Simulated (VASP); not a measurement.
Input of a VASP 6.6.1 run:

The input INCAR:

```
PREC = Accurate
ENCUT = 520
EDIFF = 1E-7
ISMEAR = 1
SIGMA = 0.1
LREAL = F
LASPH = T
NELM = 100
ALGO = Normal
ISIF = 2
LWAVE = F
LCHARG = F
GGA = PE
IBRION = 2
NSW = 60
EDIFFG = -0.01
KPAR = 4
```

File KPOINTS:

```
regular mesh
0
Gamma
  17 17 1
```

File POSCAR:

```
W7C6
1.0
    2.9060000000      0.0000000000      0.0000000000
   -1.4530000000      2.5166698234      0.0000000000
    0.0000000000      0.0000000000     31.0220000000
W C
7 6
Direct
    0.0000000000      0.0000000000      0.2256463155
    0.0000000000      0.0000000000      0.3170975437
    0.0000000000      0.0000000000      0.4085487718
    0.0000000000      0.0000000000      0.5000000000
    0.0000000000      0.0000000000      0.5914512282
    0.0000000000      0.0000000000      0.6829024563
    0.0000000000      0.0000000000      0.7743536845
    0.3333333333      0.6666666667      0.2713719296
    0.3333333333      0.6666666667      0.3628231578
    0.3333333333      0.6666666667      0.4542743859
    0.3333333333      0.6666666667      0.5457256141
    0.3333333333      0.6666666667      0.6371768422
    0.3333333333      0.6666666667      0.7286280704
```

Potentials or basis: VASP PAW PBE potentials, release 64 (W_sv, C).

The run is started by

```sh
$ cat potpaw_PBE.64/W_sv/POTCAR potpaw_PBE.64/C/POTCAR > POTCAR
$ mpirun -np 4 vasp_std > vasp.out
```

**Question.** Predict the band gap on the k mesh.

**Answer.** None (metal or under the smearing width).

**Question.** What does it give for the energy gained by relaxing?

**Answer.** 4.5 meV/atom.

The path:
| step | energy change (eV) | largest force (eV/Å) | pressure (GPa) |
| --- | --- | --- | --- |
| 1 | 0.0000 | 0.8339 | 0.03 |
| 2 | -0.0362 | 0.5137 | 1.13 |
| 3 | -0.0462 | 0.1530 | 0.75 |
| 4 | -0.0480 | 0.2264 | 0.70 |
| 5 | -0.0485 | 0.1185 | 0.71 |
| 6 | -0.0506 | 0.1169 | 0.58 |
| 7 | -0.0548 | 0.1127 | 0.21 |
| 8 | -0.0541 | 0.2837 | -0.52 |
| 9 | -0.0560 | 0.1732 | -0.12 |
| 10 | -0.0572 | 0.1352 | -0.19 |
| 11 | -0.0587 | 0.0352 | -0.42 |
| 12 | -0.0587 | 0.0309 | -0.40 |
| 13 | -0.0588 | 0.0229 | -0.42 |
| 14 | -0.0589 | 0.0172 | -0.46 |
| 15 | -0.0589 | 0.0103 | -0.46 |
| 16 | -0.0589 | 0.0101 | -0.47 |
| 17 | -0.0589 | 0.0029 | -0.47 |

Spin-orbit coupling is left out, which matters for the levels of W.

Time and hardware: the PBE relaxation behind this (13 atoms in its input) needed 32 min (wall time) on 4 MPI ranks of AMD EPYC 9R45 (Zen 5). The host was shared with other jobs, which can slow a run.
